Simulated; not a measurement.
# YGe2Pd2: a single-point calculation

The task is one self-consistent run of YGe2Pd2. YGe₂Pd₂ is taken as a generated cell with substituted elements and displaced atoms (not relaxed), 5 atoms in the cell.

Computed with an electronic-structure code (DFT PBE, PAW, plane waves, scalar-relativistic, unless a step's input says otherwise).

### 1 The starting structure

Symmetry: P1, No. 1, triclinic system. The conventional cell has a = 4.192 Å, b = 4.365 Å, c = 5.692 Å, α = 111.31°, β = 111.55°, γ = 90.15°. Y (site symmetry 1) is surrounded by 3 Pd at 2.77 to 3.09 Å and 4 Ge at 2.83 to 2.93 Å. Pd (site symmetry 1) is surrounded by 2 Ge at 2.12 to 2.28 Å. Around Pd (site symmetry 1) lie 1 Ge at 2.00 Å. Around Ge (site symmetry 1) lie 2 Pd at 2.00 to 2.28 Å. Ge (site symmetry 1) is surrounded by 2 Pd at 2.12 to 2.31 Å.

Coordinates:

```xyz
5
Lattice="-0.0057 4.1920 0.0001 4.3651 -0.0057 -0.0469 2.2356 2.0930 -4.8950" Properties=species:S:1:pos:R:3 pbc="T T T"
Y     4.1059    3.9861   -0.1106
Pd    2.2398    4.1858   -2.5317
Pd    4.4152    2.2695   -2.2662
Ge    2.6287    1.9545   -1.4232
Ge    4.8498    3.9934   -3.7443
```

Atoms are counted from 1 in the order of input.yaml (Ge5 and so on).

The search for lower states is off throughout, and inputs that name a mixer don't switch to direct minimisation unless they say so. Spin polarisation is off.

### 2 Running it

File input.yaml:

```yaml
crystal:
  lattice:
    - [-0.005698, 4.192001, 0.000145]
    - [4.365114, -0.005698, -0.046879]
    - [2.235633, 2.092978, -4.895012]
  atoms:
    - { symbol: "Y", position: [0.945319, 0.934861, 0.013668] }
    - { symbol: Pd, position: [0.74182, 0.250412, 0.51483] }
    - { symbol: Pd, position: [0.315031, 0.778582, 0.455509] }
    - { symbol: Ge, position: [0.323866, 0.455956, 0.286387] }
    - { symbol: Ge, position: [0.575148, 0.723562, 0.758012] }
hamiltonian:
  xc: pbe
  pseudopotentials: { kind: paw }
basis:
  ecutwfc: 420
kpoints:
  mp_grid: { grid: [6, 6, 5] }
scf:
  occupations: { method: fixed }
  lower_state_search: "off"
  max_iter: 80
output:
  forces: true
  stress: true
```

Started as:

```sh
$ dft run input.yaml --threads 2 --pin off --max-ram 5120MiB --backend cpu --events-out ev --progress --plain --runs-dir out
```

Standard output:

```text
Error: inconsistent input (scf.occupations.method, magnetization): a σ = 0 step fill (method: fixed, or a smearing width below the step floor) cannot realise an odd electron count (75) without a locked total moment — the per-k integer fill puts the same N_el/2 bands in each spin channel; set magnetization.spin_polarized: true with magnetization.spin_locking.lock_magnetization: hard and an odd magnetization.initial_magnetization (the unpaired electron then fills one channel), or use a smearing method with a finite width, such as fermi_dirac
```

Wall time 0.06 s (2 threads of Arm Neoverse V1, shared host); peak memory 0.081 GiB.

### 3 Reading the log

No iteration ran: the input was refused. Its message: inconsistent input (scf.occupations.method, magnetization): a σ = 0 step fill (method: fixed, or a smearing width below the step floor) cannot realise an odd electron count (75) without a locked total moment — the per-k integer fill puts the same N_el/2 bands in each spin channel; [...]

Changes to try, each on the first input: Fermi–Dirac smearing of 0.1 eV; back to the default settings.

### 4 Fermi–Dirac smearing of 0.1 eV

input.yaml: that of step 2 with these lines changed.

```diff
@@ -19,3 +19,3 @@
 scf:
-  occupations: { method: fixed }
+  occupations: { method: fermi_dirac, width: 0.1 }
   lower_state_search: "off"
```

Started as:

```sh
$ dft run input.yaml --threads 2 --pin off --max-ram 5120MiB --backend cpu --events-out ev --progress --plain --runs-dir out
```

Standard output, cut to the lines that bear on the results:

```text
[...]
Pseudopotentials: kind: paw
Pseudopotential: Y, paw, valence charge 11, recommended cutoff 420 eV (normal), Y.paw
Pseudopotential: Pd, paw, valence charge 18, recommended cutoff 420 eV (normal), Pd.paw
Pseudopotential: Ge, paw, valence charge 14, recommended cutoff 420 eV (normal), Ge.paw
Functional definition: PBE
[...]
Crystal: 5 atoms, lattice volume = 89.133 Å³
Basis set: ecut = 420 eV, 1731 PW (Γ), exchange–correlation on 60×60×80 points (8 copies of the dense FFT grid, shifted against one another)
Bands: 43, of which v1, the nominal top of the filled ones, is band 38 counted from 1 (37 counted from 0)
Symmetry: 1 space group operations
Space group: P1 (ITA 1), of the structure as read, at distance tolerance 4.5e-5 Å
k-points: 92 of 180 (time reversal used)
[...]
SCF iter   1: F=—  HF=-26384.610306 eV  |F-HF|=—  |Δ(HF+E_count)|=         —  Δρ=3.03e-3  dr2=4.23e-3  ethr=1.77e-3  ⟨swp⟩=5.9  Hψ=14033  notcnv=0
[...]
SCF iter   8: F=-26384.611198 eV  HF=-26384.611198 eV  |F-HF|=1.91e-8  |Δ(HF+E_count)|=   1.95e-8  Δρ=4.97e-6  dr2=3.04e-8  ethr=1.33e-10  ⟨swp⟩=4.0  Hψ=13185  notcnv=0
[...]
SCF converged after 8 iterations
Free energy (F): -26384.611198 eV
[...]
E sigma→0 (E₀):  -26384.576039 eV
Entropy (-TS):   -0.070318 eV (-14.064 meV/atom)
Fermi energy:    15.202317 eV
[...]
--- Forces (eV/Å), atoms counted from 1 ---
  atom   1  Y      2.06248503     0.83736624     0.90520426
  atom   2  Pd     3.82896532    -1.03333135     1.51077128
  atom   3  Pd     7.97366193    -1.04964924    -3.77330299
  atom   4  Ge    -8.64286793    -0.13760620     4.54716798
  atom   5  Ge    -5.22228175     1.38322274    -3.18989881
[...]
--- Stress (GPa, compression-positive) ---
       40.549254       8.366427      -2.040763
        8.366427      21.466414      -0.800978
       -2.040763      -0.800978      24.149293
  P = ⅓ Tr σ = 28.7217 GPa (287.217 kbar)
```

It took 18 s on 2 threads of Arm Neoverse V1, shared host; peak memory 0.51 GiB.

The run closes after 8 iterations, with no gap on the k-mesh.

### 5 Back to the default settings

input.yaml: that of step 2 with these lines changed.

```diff
@@ -19,5 +19,4 @@
 scf:
-  occupations: { method: fixed }
+  occupations: { method: fermi_dirac, width: 0.05 }
   lower_state_search: "off"
-  max_iter: 80
 output:
```

Started as:

```sh
$ dft run input.yaml --threads 2 --pin off --max-ram 5120MiB --backend cpu --events-out ev --progress --plain --runs-dir out
```

Its history (converged in 8 iterations):

```csv
iteration,Harris–Foulkes energy + 26385 (eV),density residual (eV)
1,0.4154,4.48e-03
2,0.4147,1.65e-03
3,0.4145,2.82e-04
4,0.4146,2.93e-05
5,0.4146,6.63e-06
6,0.4146,8.92e-07
7,0.4146,1.41e-07
8,0.4146,3.09e-08
```

Wall time 19 s (2 threads of Arm Neoverse V1, shared host); peak memory 0.51 GiB.

The run closes after 8 iterations, with no gap on the k-mesh. Against step 4: free energy shifted by +5.2 meV/atom, zero-width estimate shifted by -0.2 meV/atom, forces change by up to 0.014 eV/Å.

### 6 The histories together

Decimal logarithm of the largest residual (eV) by iteration, counted through all cycles of a run:

```tsv
iteration	step 4	step 5
1	-2.4	-2.3
2	-2.8	-2.8
3	-3.5	-3.5
4	-4.6	-4.5
5	-5.3	-5.2
6	-6.1	-6.0
7	-6.8	-6.9
8	-7.5	-7.5
```

### 7 Outcome

| quantity | value |
| --- | --- |
| first try | input refused |
| step 4: Fermi–Dirac smearing of 0.1 eV | converged in 8 iterations |
| step 5: the default settings | converged in 8 iterations |
| state reached in step 5 | no gap on the k-mesh |
| largest force there | 9.766 eV/Å |

In words: 2 of 2 changes make it converge; “the default settings” does so in 8 iterations, and none in fewer. After “Fermi–Dirac smearing of 0.1 eV” the occupations, cutoff or mesh differ from the default run's, and the free energy lies 5.2 meV/atom lower.
